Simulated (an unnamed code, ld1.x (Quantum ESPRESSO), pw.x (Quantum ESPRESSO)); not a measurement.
**Mn: does the RRKJ potential hold in the solid?**

ld1.x (Quantum ESPRESSO) 7.5 input, shortened:

```
&input
   title='Mn', zed=25., rel=1, dft='PBESOL', iswitch=3,
   config='[Ar] 3d5 4s2 4p0'
 /
 &inputp
   pseudotype=2, tm=.false., lloc=0,
   nlcc=.false.
 /
3
4P  2  1   0.00   0.00  2.60  2.60  0.0
3D  3  2   5.00   0.00  1.40  1.40  0.0
4S  1  0   2.00   0.00  2.15  2.15  0.0
 &test
   configts(1)='3d5 4s2 4p0'
 /
```

Atomic tests: cutoffs needed: 90 Ry and 120 Ry (the cutoffs (Ry, on a coarse ladder) from which the occupation-weighted sum of valence levels, in a spherical-Bessel basis at the reference potential, stays within 10 and 1 mRy of its value at 400 Ry); ghost test: no extra level below or beside the all-electron valence levels (p, d, s, f tested) (spherical-Bessel basis up to 400 Ry, 20 bohr box); largest excitation error: -1097 meV (all-electron minus pseudo) for 3d3 4s0 4p0, out of 7 test configurations.

Crystal test: sc Mn in pw.x 7.5, no spin, 14³ k-points, Fermi–Dirac smearing 0.01 Ry, cutoffs 145/580 Ry. The reference is all-electron LAPW (unnamed code) with the same functional, mesh and smearing; V0 and B0 come from Birch–Murnaghan fits to the pressures at five volumes. Errors are pseudo minus all-electron; Δ is the rms difference of the E(V) curves that follow from these fits, minima aligned, over ±6 % about the mean V0. Mesh and smearing are coarse, so the numbers serve the comparison and aren't converged zero-temperature values; the lattice is a test structure that the element need not adopt. Spin polarisation and strong correlation are left out, which matters for this element.

| V (Å³/atom) | P all-electron (GPa) | P pseudo (GPa) |
| --- | --- | --- |
| 10.873 | 13.75 | 40.00 |
| 11.159 | 6.61 | 30.78 |
| 11.445 | 0.36 | 22.65 |
| 11.731 | -5.11 | 15.48 |
| 12.017 | -9.90 | 9.15 |

All-electron: a0 = 2.255 Å (V0 = 11.46 Å³/atom), B0 = 232.2 GPa.

Pseudopotential: mean pressure error (GPa): +22.47. The pressure does not cross zero within the volumes sampled, so no fit is given. The largest radius (2.60 bohr) exceeds half the bond length (2.13 bohr), so the spheres overlap, which is one possible source of error among others. This is a poor potential for the solid.

Task: At the middle volume, how do free energy and pressure move when the wave cutoff is lowered (ecutrho kept at four times it)?

Result:

```json
{"cutoff (Ry)": "65", "shift of F (meV/atom)": "+3179.5", "shift of P (GPa)": "-270.89"}
{"cutoff (Ry)": "87", "shift of F (meV/atom)": "+63.5", "shift of P (GPa)": "-10.04"}
{"cutoff (Ry)": "116", "shift of F (meV/atom)": "+11.4", "shift of P (GPa)": "-0.97"}
```

The run at the middle volume (120 k-points, 7 iterations) took about 30 s on one core of a shared host (Neoverse-V1, 32 threads, 247 GiB, load 12).
